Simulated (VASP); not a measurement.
# AlGa7As8 (F-43m) in VASP: a series of runs

One crystal, AlGa7As8, is run at these levels: PBEsol; tasks: relaxation of cell and atoms.

All numbers are computed with VASP 6.6.1; they aren't measurements. Logs are shortened: lines on timing, memory, paths and dates and some standing lists are left out, and cuts for length are marked.

## 1. Starting point

Symmetry: F-43m, No. 216, cubic system. Conventional cell: a = 11.309 Å, b = 11.309 Å, c = 11.309 Å, α = 90.00°, β = 90.00°, γ = 90.00°. Al (site symmetry -43m) is surrounded by 4 As at 2.45 Å. Ga (site symmetry 2mm) has 4 As at 2.45 Å as nearest neighbours. Around Ga (site symmetry -43m) lie 4 As at 2.45 Å. As (site symmetry 3m) has 1 Al at 2.45 Å and 3 Ga at 2.45 Å as nearest neighbours. As (site symmetry 3m) is surrounded by 4 Ga at 2.45 Å.

The cell was built by a generator and needn't be a form met in nature.

## 2. Relaxation of cell and atoms, PBEsol

The input, INCAR:

```
  PREC = Accurate
  ENCUT = 600
  EDIFF = 1E-6
  ISMEAR = 0
  SIGMA = 0.03
  LREAL = False
  LASPH = True
  NELM = 80
  ALGO = Normal
  ISIF = 3
  LWAVE = False
  LCHARG = False
  GGA = PS
  IBRION = 2
  NSW = 90
  EDIFFG = -0.01
  KPAR = 8
```

The input, KPOINTS:

```
regular mesh
0
Gamma
  6 6 6
```

The input, POSCAR:

```
AlGa7As8
1.0
   -5.6545875000      5.6545875000      0.0000000000
   -5.6545875000      0.0000000000      5.6545875000
    0.0000000000      5.6545875000      5.6545875000
Al Ga As
1 7 8
Direct
    0.0000000000      0.0000000000      0.0000000000
    0.5000000000      0.0000000000      0.0000000000
    0.0000000000      0.5000000000      0.0000000000
    0.0000000000      0.0000000000      0.5000000000
    0.5000000000      0.5000000000      0.0000000000
    0.5000000000      0.0000000000      0.5000000000
    0.0000000000      0.5000000000      0.5000000000
    0.5000000000      0.5000000000      0.5000000000
    0.8750000000      0.8750000000      0.3750000000
    0.3750000000      0.8750000000      0.3750000000
    0.8750000000      0.3750000000      0.3750000000
    0.8750000000      0.8750000000      0.8750000000
    0.3750000000      0.3750000000      0.3750000000
    0.3750000000      0.8750000000      0.8750000000
    0.8750000000      0.3750000000      0.8750000000
    0.3750000000      0.3750000000      0.8750000000
```

Potentials or basis: VASP PAW PBE potentials, release 64 (Al, Ga_d, As).

Command:

```sh
cat potpaw_PBE.64/Al/POTCAR potpaw_PBE.64/Ga_d/POTCAR potpaw_PBE.64/As/POTCAR > POTCAR
mpirun -np 8 vasp_std > vasp.out
```

OUTCAR:

```text
PREC = Accurate
   ENCUT = 600
   EDIFF = 1E-6
   ISMEAR = 0
   LREAL = False
   LASPH = True
   NELM = 80
   ISIF = 3
   GGA = PS
   IBRION = 2
   NSW = 90
   EDIFFG = -0.01

 ion  position               nearest neighbor table
   1  0.000  0.000  0.000-   9 2.45  12 2.45  14 2.45  15 2.45
   2  0.500  0.000  0.000-  10 2.45  12 2.45  14 2.45  16 2.45
   3  0.000  0.500  0.000-  11 2.45  12 2.45  15 2.45  16 2.45
   4  0.000  0.000  0.500-   9 2.45  10 2.45  11 2.45  12 2.45
   5  0.500  0.500  0.000-  13 2.45  14 2.45  15 2.45  16 2.45
   6  0.500  0.000  0.500-   9 2.45  10 2.45  13 2.45  14 2.45
[... 8 lines left out ...]
  15  0.875  0.375  0.875-   1 2.45   3 2.45   5 2.45   7 2.45
  16  0.375  0.375  0.875-   2 2.45   3 2.45   5 2.45   8 2.45

  LATTYP: Found a face centered cubic cell.
 ALAT       =    11.3091750000

  Lattice vectors:

 A1 = (  -5.6545875000,   5.6545875000,   0.0000000000)
 A2 = (  -5.6545875000,   0.0000000000,   5.6545875000)
 A3 = (   0.0000000000,   5.6545875000,   5.6545875000)

Analysis of symmetry for initial positions (statically):
=====================================================================
 Subroutine PRICEL returns:
 Original cell was already a primitive cell.

 Routine SETGRP: Setting up the symmetry group for a
 face centered cubic supercell.

 Subroutine GETGRP returns: Found 24 space group operations
 (whereof 24 operations were pure point group operations)
 out of a pool of 48 trial point group operations.

The static configuration has the point symmetry T_d .

Analysis of symmetry for dynamics (positions and initial velocities):
=====================================================================
 Subroutine PRICEL returns:
 Original cell was already a primitive cell.

 Routine SETGRP: Setting up the symmetry group for a
 face centered cubic supercell.

 Subroutine GETGRP returns: Found 24 space group operations
 (whereof 24 operations were pure point group operations)
 out of a pool of 48 trial point group operations.

The dynamic configuration has the point symmetry T_d .

 Subroutine INISYM returns: Found 24 space group operations
 (whereof 24 operations are pure point group operations),
 and found     1 'primitive' translations

----------------------------------------------------------------------------------------

                                     Primitive cell

  volume of cell :     361.6036

  direct lattice vectors                    reciprocal lattice vectors
    -5.654587500  5.654587500  0.000000000    -0.088423780  0.088423780 -0.088423780
    -5.654587500  0.000000000  5.654587500    -0.088423780 -0.088423780  0.088423780
     0.000000000  5.654587500  5.654587500     0.088423780  0.088423780  0.088423780

  length of vectors
     7.996794332  7.996794332  7.996794332     0.153154479  0.153154479  0.153154479

  position of ions in fractional coordinates (direct lattice)
     0.000000000  0.000000000  0.000000000
     0.500000000  0.000000000  0.000000000
     0.000000000  0.500000000  0.000000000
     0.000000000  0.000000000  0.500000000
     0.500000000  0.500000000  0.000000000
     0.500000000  0.000000000  0.500000000
[... 8 lines left out ...]
     0.875000000  0.375000000  0.875000000
     0.375000000  0.375000000  0.875000000

  ion indices of the primitive-cell ions
   primitive index   ion index
                 1           1
                 2           2
                 3           3
                 4           4
                 5           5
                 6           6
[... 8 lines left out ...]
                15          15
                16          16

----------------------------------------------------------------------------------------

 KPOINTS: regular mesh

Automatic generation of k-mesh.
 Grid dimensions read from file:
 generate k-points for:    6    6    6

 Generating k-lattice:

  Cartesian coordinates                     Fractional coordinates (reciprocal lattice)
    -0.014737297  0.014737297 -0.014737297     0.166666667  0.000000000  0.000000000
    -0.014737297 -0.014737297  0.014737297     0.000000000  0.166666667  0.000000000
     0.014737297  0.014737297  0.014737297     0.000000000  0.000000000  0.166666667

  Length of vectors
     0.025525747  0.025525747  0.025525747

  Shift w.r.t. Gamma in fractional coordinates (k-lattice)
     0.000000000  0.000000000  0.000000000

 Subroutine IBZKPT returns following result:
 ===========================================

 Found     16 irreducible k-points:

 Following reciprocal coordinates:
            Coordinates               Weight
  0.000000  0.000000  0.000000      1.000000
  0.166667  0.000000  0.000000      8.000000
  0.333333  0.000000  0.000000      8.000000
  0.500000  0.000000  0.000000      4.000000
  0.166667  0.166667  0.000000      6.000000
  0.333333  0.166667  0.000000     24.000000
[... 8 lines left out ...]
 -0.333333  0.333333  0.166667     24.000000
 -0.333333  0.500000  0.166667     12.000000
   k-points           NKPTS =     16   k-points in BZ     NKDIM =     16   number of bands    NBANDS=     80
   number of dos      NEDOS =    301   number of ions     NIONS =     16
   total plane-waves  NPLWV = 262144
   dimension x,y,z NGX =    64 NGY =   64 NGZ =   64
   dimension x,y,z NGXF=   128 NGYF=  128 NGZF=  128
   ions per type =               1   7   8
   NGX,Y,Z   is equivalent  to a cutoff of  13.31, 13.31, 13.31 a.u.
   NGXF,Y,Z  is equivalent  to a cutoff of  26.61, 26.61, 26.61 a.u.
 SYSTEM =  unknown system
   PREC   = accura    normal or accurate (medium, high low for compatibility)
   ISTART =      0    job   : 0-new  1-cont  2-samecut
   ICHARG =      2    charge: 1-file 2-atom 10-const
   ISPIN  =      1    spin polarized calculation?
   LNONCOLLINEAR =      F non collinear calculations
   LSORBIT =      F    spin-orbit coupling
   LASPH  =      T    aspherical Exc in radial PAW
   ENCUT  =  600.0 eV  44.10 Ry    6.64 a.u.  15.97 15.97 15.97*2*pi/ulx,y,z
   NELM   =     80;   NELMIN=  2; NELMDL= -5     # of ELM steps
   EDIFF  = 0.1E-05   stopping-criterion for ELM
   LREAL  =      F    real-space projection
   EDIFFG = -.1E-01   stopping-criterion for IOM
   NSW    =     90    number of steps for IOM
   IBRION =      2    ionic relax: 0-MD 1-quasi-New 2-CG
   NFREE  =      1    steps in history (QN), initial steepest desc. (CG)
   ISIF   =      3    stress and relaxation
   ISYM   =      2    0-nonsym 1-usesym 2-fastsym
   POTIM  = 0.5000    time-step for ionic-motion
   TEBEG  =    0.0;   TEEND  =   0.0 temperature during run
   PSTRESS=    0.0 pullay stress
   NELECT =     134.0000    total number of electrons
   NUPDOWN=      -1.0000    fix difference up-down
   EMIN   =  10.00;   EMAX   =-10.00  energy-range for DOS
   EFERMI =   0.00;   METHOD = LEGACY
   ISMEAR =     0;   SIGMA  =   0.03  broadening in eV -4-tet -1-fermi 0-gaus
   EFERMI_NEDOS =   21; number of points for ismear=-14 and -15
   IALGO  =     38    algorithm
   IMIX   =      4    mixing-type and parameters
     AMIX     =   0.40;   BMIX     =  1.00
     AMIX_MAG =   1.60;   BMIX_MAG =  1.00
  volume/ion in A,a.u.               =      22.60       152.51
  Fermi-wavevector in a.u.,A,eV,Ry     =   1.175887  2.222104 18.812907  1.382710
  Thomas-Fermi vector in A             =   2.312260
   LORBIT       =      0    0 simple, 1 ext, 2 COOP (PROOUT), +10 PAW based schemes
   GGA     = PS    functional components
   LHFCALC =     F    Hartree Fock is set to
   AEXX    =    0.0000 exact exchange contribution
   IVDW    =     0    specifies the selected vdW correction
   LEPSILON=     F    determine dielectric tensor
   LRPA    =     F    only Hartree local field effects (RPA)
 conjugate gradient relaxation of ions
 non-spin polarized calculation
 Gauss-broadening in eV      SIGMA  =   0.03
  energy-cutoff  :      600.00
  volume of cell :      361.60
 maximum number of plane-waves:     12150
   NGX = 31   NGY = 31   NGZ = 31

--------------------------------------- Ionic step        1  -------------------------------------------

 number of electron     134.0000074 magnetization

 Free energy of the ion-electron system (eV)
  ---------------------------------------------------
  ext. energy  EPLUGINS =         0.00000000
  ---------------------------------------------------
  free energy    TOTEN  =       -73.68330400 eV

  energy without entropy =      -73.68330400  energy(sigma->0) =      -73.68330400

------------------------ aborting loop because EDIFF is reached ----------------------------------------

  FORCE on cell =-STRESS in cart. coord.  units (eV):
  Direction    XX          YY          ZZ          XY          YZ          ZX
  --------------------------------------------------------------------------------------
  -------------------------------------------------------------------------------------
  Total        0.9261627      0.9261627      0.9261627      0.0000000      0.0000000      0.0000000
  in kB        4.1036007      4.1036007      4.1036007      0.0000000      0.0000000      0.0000000
  external PRESSURE =       4.1036007 kB  Pullay stress =       0.0000000 kB
[... 285 lines left out ...]
  energy  without entropy=      -73.6862544859  energy(sigma->0) =      -73.68625449

--------------------------------------- Ionic step        7  -------------------------------------------

 number of electron     134.0000072 magnetization

 Free energy of the ion-electron system (eV)
  ---------------------------------------------------
  ext. energy  EPLUGINS =         0.00000000
  ---------------------------------------------------
  free energy    TOTEN  =       -73.68628820 eV

  energy without entropy =      -73.68628820  energy(sigma->0) =      -73.68628820

 E-fermi :   3.9048     XC(G=0):  -9.6752

 val. band max:        3.7439443572   @ k =   0.0000   0.0000   0.0000
 cond. band min:       4.2830550485   @ k =   0.0000   0.0000   0.0000
 fundamental gap:      0.5391106913
 Fermi energy:         3.9047833655

 k-point     1 :       0.0000    0.0000    0.0000
  band No.  band energies     occupation
      1     -11.0662      2.00000
      2     -11.0662      2.00000
      3     -11.0662      2.00000
      4     -11.0450      2.00000
      5     -11.0214      2.00000
      6     -11.0214      2.00000
[... 1301 lines left out ...]
     78       7.7339      0.00000
     79       7.7770      0.00000
 [bands above 79 left out]

------------------------ aborting loop because EDIFF is reached ----------------------------------------

  FORCE on cell =-STRESS in cart. coord.  units (eV):
  Direction    XX          YY          ZZ          XY          YZ          ZX
  --------------------------------------------------------------------------------------
  -------------------------------------------------------------------------------------
  Total        0.0062932      0.0062932      0.0062932      0.0000000      0.0000000      0.0000000
  in kB        0.0277201      0.0277201      0.0277201      0.0000000      0.0000000      0.0000000
  external PRESSURE =       0.0277201 kB  Pullay stress =       0.0000000 kB
[... 31 lines left out ...]
  FREE ENERGIE OF THE ION-ELECTRON SYSTEM (eV)
  ---------------------------------------------------
  free  energy   TOTEN  =       -73.6862882049 eV

  energy  without entropy=      -73.6862882049  energy(sigma->0) =      -73.68628820

 reached required accuracy - stopping structural energy minimisation
```

Run time: 20 min. Hardware: 8 MPI ranks of AMD EPYC 7R43 (Zen 3), shared host; peak memory 0.9 GiB.

What came out:

| Quantity | Value |
| --- | --- |
| Free energy | -73.6863 eV |
| Relaxed volume | 22.73 Å³/atom |
| Relaxed cell | a = 8.012 Å, b = 8.012 Å, c = 8.012 Å, α = 60.00°, β = 60.00°, γ = 60.00° |
| Space group after relaxing (to 0.05 Å) | F-43m (No. 216) |
| Energy gained by relaxing | 0.2 meV/atom |
| Ionic steps | 7 |
| Pressure after relaxing | 0.0 GPa |
| Band gap on the k mesh | 0.54 eV, direct |

Step by step:
```
step  energy change (eV)  largest force (eV/Å)  pressure (GPa)  volume (Å³)
   1              0.0000                0.0224            0.41       361.60
   2             -0.0025                0.0086           -0.13       364.64
   3             -0.0030                0.0124           -0.03       363.85
   4             -0.0029                0.0150            0.04       363.70
   5             -0.0030                0.0111           -0.01       363.79
   6             -0.0030                0.0140            0.02       363.74
   7             -0.0030                0.0044            0.00       363.74
```

Final structure:
```cif
data_structure
_symmetry_space_group_name_H-M 'P 1'
_symmetry_Int_Tables_number 1
_cell_length_a 8.0125
_cell_length_b 8.0125
_cell_length_c 8.0125
_cell_angle_alpha 60.000
_cell_angle_beta 60.000
_cell_angle_gamma 60.000
_cell_volume 363.74
loop_
_atom_site_label
_atom_site_type_symbol
_atom_site_fract_x
_atom_site_fract_y
_atom_site_fract_z
_atom_site_occupancy
Al1 Al 0.00000 0.00000 0.00000 1
Ga1 Ga 0.50012 0.99988 0.99988 1
Ga2 Ga 0.99988 0.50012 0.99988 1
Ga3 Ga 0.99988 0.99988 0.50012 1
Ga4 Ga 0.50012 0.50012 0.99988 1
Ga5 Ga 0.50012 0.99988 0.50012 1
Ga6 Ga 0.99988 0.50012 0.50012 1
Ga7 Ga 0.50000 0.50000 0.50000 1
As1 As 0.87497 0.87497 0.37508 1
As2 As 0.37500 0.87499 0.37500 1
As3 As 0.87499 0.37500 0.37500 1
As4 As 0.87497 0.87497 0.87497 1
As5 As 0.37500 0.37500 0.37500 1
As6 As 0.37508 0.87497 0.87497 1
As7 As 0.87497 0.37508 0.87497 1
As8 As 0.37500 0.37500 0.87499 1
```

Levels at points of the mesh, in eV from the valence-band top:
```csv
k point,band 63,band 64,band 65,band 66,band 67,band 68,band 69,band 70,band 71,band 72
"(0.00, 0.00, 0.00)",-1.08,-1.08,0.00,0.00,0.00,0.54,0.94,0.94,0.94,1.28
"(0.50, 0.00, 0.00)",-1.96,-0.68,-0.68,-0.62,-0.62,1.42,1.55,2.04,2.04,2.16
"(0.50, 0.50, 0.00)",-1.62,-1.19,-1.17,-1.17,-1.15,1.92,2.01,2.66,2.71,2.71
```

Caveat: the PAW data sets were made with another functional, which shifts forces and pressure a little. Expect the measured gap to be larger: semilocal functionals such as PBEsol lack the derivative discontinuity.

## 3. Relaxation of cell and atoms, PBEsol

This run uses another cell than the first one, of 22.73 Å³/atom, 1.006 times its volume.

Edit INCAR of step 2 so:

```diff
@@ -2,3 +2,3 @@
   ENCUT = 600
-  EDIFF = 1E-6
+  EDIFF = 1E-7
   ISMEAR = 0
@@ -15,3 +15,3 @@
   NSW = 90
-  EDIFFG = -0.01
+  EDIFFG = -0.005
   KPAR = 8
```

KPOINTS is that of step 2.

The input, POSCAR:

```
AlGa7As8                                
1.0
   -5.6656763938      5.6656763938      0.0000000000
   -5.6656763938      0.0000000000      5.6656763938
    0.0000000000      5.6656763938      5.6656763938
  Al              Ga              As            
     1     7     8
Direct
     0.0000000000000000    0.0000000000000000    1.0000000000000000
     0.5001198034298854    0.9998801965701146    0.9998801965701146
     0.9998801965701146    0.5001198034298854    0.9998801965701146
     0.9998801965701146    0.9998801965701146    0.5001198034298854
     0.5001198034298854    0.5001198034298854    0.9998801965701146
     0.5001198034298854    0.9998801965701146    0.5001198034298854
     0.9998801965701146    0.5001198034298854    0.5001198034298854
     0.5000000000000000    0.5000000000000000    0.5000000000000000
     0.8749736172211405    0.8749736172211405    0.3750791483365781
     0.3750049077680127    0.8749852766959617    0.3750049077680127
     0.8749852766959617    0.3750049077680127    0.3750049077680127
     0.8749736172211405    0.8749736172211405    0.8749736172211405
     0.3750049077680127    0.3750049077680127    0.3750049077680127
     0.3750791483365781    0.8749736172211405    0.8749736172211405
     0.8749736172211405    0.3750791483365781    0.8749736172211405
     0.3750049077680127    0.3750049077680127    0.8749852766959617
```

Potentials or basis: VASP PAW PBE potentials, release 64 (Al, Ga_d, As).

Command:

```sh
cat potpaw_PBE.64/Al/POTCAR potpaw_PBE.64/Ga_d/POTCAR potpaw_PBE.64/As/POTCAR > POTCAR
mpirun -np 8 vasp_std > vasp.out
```

Run time: 9 min. Hardware: 8 MPI ranks of AMD EPYC 7R43 (Zen 3), shared host; peak memory 0.88 GiB.

Results (log left out):

- Free energy: -73.6866 eV
- Relaxed volume: 22.74 Å³/atom
- Relaxed cell: a = 8.013 Å, b = 8.013 Å, c = 8.013 Å, α = 60.00°, β = 60.00°, γ = 60.00°
- Space group after relaxing (to 0.05 Å): F-43m (No. 216)
- Energy gained by relaxing: 0.0 meV/atom
- Ionic steps: 2
- Pressure after relaxing: 0.0 GPa
- Band gap on the k mesh: 0.54 eV, direct

Final structure:
```yaml
crystal:
  lattice:
    - [-5.66599, 5.66599, 0.00000]
    - [-5.66599, 0.00000, 5.66599]
    - [0.00000, 5.66599, 5.66599]
  atoms:
    - { symbol: Al, position: [0.00000, 0.00000, 0.00000] }
    - { symbol: Ga, position: [0.50014, 0.99986, 0.99986] }
    - { symbol: Ga, position: [0.99986, 0.50014, 0.99986] }
    - { symbol: Ga, position: [0.99986, 0.99986, 0.50014] }
    - { symbol: Ga, position: [0.50014, 0.50014, 0.99986] }
    - { symbol: Ga, position: [0.50014, 0.99986, 0.50014] }
    - { symbol: Ga, position: [0.99986, 0.50014, 0.50014] }
    - { symbol: Ga, position: [0.50000, 0.50000, 0.50000] }
    - { symbol: As, position: [0.87497, 0.87497, 0.37509] }
    - { symbol: As, position: [0.37500, 0.87499, 0.37500] }
    - { symbol: As, position: [0.87499, 0.37500, 0.37500] }
    - { symbol: As, position: [0.87497, 0.87497, 0.87497] }
    - { symbol: As, position: [0.37500, 0.37500, 0.37500] }
    - { symbol: As, position: [0.37509, 0.87497, 0.87497] }
    - { symbol: As, position: [0.87497, 0.37509, 0.87497] }
    - { symbol: As, position: [0.37500, 0.37500, 0.87499] }
```

Levels at points of the mesh, in eV from the valence-band top:
| k point | band 64 | band 65 | band 66 | band 67 | band 68 | band 69 | band 70 | band 71 |
| --- | --- | --- | --- | --- | --- | --- | --- | --- |
| (0.00, 0.00, 0.00) | -1.08 | 0.00 | 0.00 | 0.00 | 0.54 | 0.94 | 0.94 | 0.94 |
| (0.50, 0.00, 0.00) | -0.68 | -0.68 | -0.61 | -0.61 | 1.42 | 1.55 | 2.04 | 2.04 |
| (0.50, 0.50, 0.00) | -1.19 | -1.17 | -1.17 | -1.15 | 1.92 | 2.01 | 2.66 | 2.71 |

Caveat: the PAW data sets were made with another functional, which shifts forces and pressure a little.
